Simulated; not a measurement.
# Formation energy of SbS

```yaml
crystal:
  lattice:
    - [4.03740, 0.00245, 0.00642]
    - [0.05619, 4.84730, -0.05283]
    - [0.40664, 0.95242, 10.26516]
  atoms:
    - { symbol: Sb, position: [0.26289, 0.81200, 0.42553] }
    - { symbol: Sb, position: [0.73711, 0.18800, 0.57447] }
    - { symbol: S, position: [0.76476, 0.43481, 0.36374] }
    - { symbol: S, position: [0.23524, 0.56519, 0.63626] }
```

The cell comes from a relaxation on PAW files under the same functional, begun from a database entry that needn't be the ground state.

Level of theory: DFT with r²SCAN, scalar-relativistic, in the program; a Γ-centred 9×7×4 k mesh, Fermi–Dirac smearing of 0.05 eV, no spin polarisation. LAPW: all electrons, basis error target 0.5 meV/atom; PAW: frozen-core files, cutoff 500 eV; crystal datasets: all electrons, by PAW datasets that the program makes for each cell.

The elements are taken as S S6 rings, Sb A7, each relaxed on PAW files under the same functional and computed by the same method as the compound; zero-point and thermal terms are left out. The functional lacks long-range dispersion, which matters for the layered or molecular reference states. S6 rings stand in for α-S8.

Spin–orbit coupling is left out, which matters for the heavy atoms. The PAW files were made under PBE.

Problem. Give the formation energy by each method, with the residual pressure at this cell and the LAPW gap.

Solution. 

```json
{"method": "LAPW", "ΔE(formation) (eV/atom)": "-0.053", "P at this cell (GPa)": "0.01", "gap (eV)": "0.00"}
{"method": "PAW", "ΔE(formation) (eV/atom)": "-0.054", "P at this cell (GPa)": "0.00", "gap (eV)": "–"}
{"method": "crystal datasets", "ΔE(formation) (eV/atom)": "-0.053", "P at this cell (GPa)": "0.01", "gap (eV)": "–"}
```

Problem. Give the LAPW value for one formula unit in kJ/mol.

Solution. -0.053 eV/atom × 2 atoms × 96.485 kJ/(mol·eV) = -10.2 kJ/mol, at zero temperature and without zero-point motion.

Run times: 3 timed runs behind this (inputs of 4 atoms) took 1.9 to 8 min of wall time each, on one thread of Arm Neoverse V1. Launch command: `dft run input.yaml --threads 1 --pin off --max-ram 3072MiB --backend cpu --events-out ev --progress --plain --runs-dir out`. The hosts were shared, so the times are rough. The program was a development build.
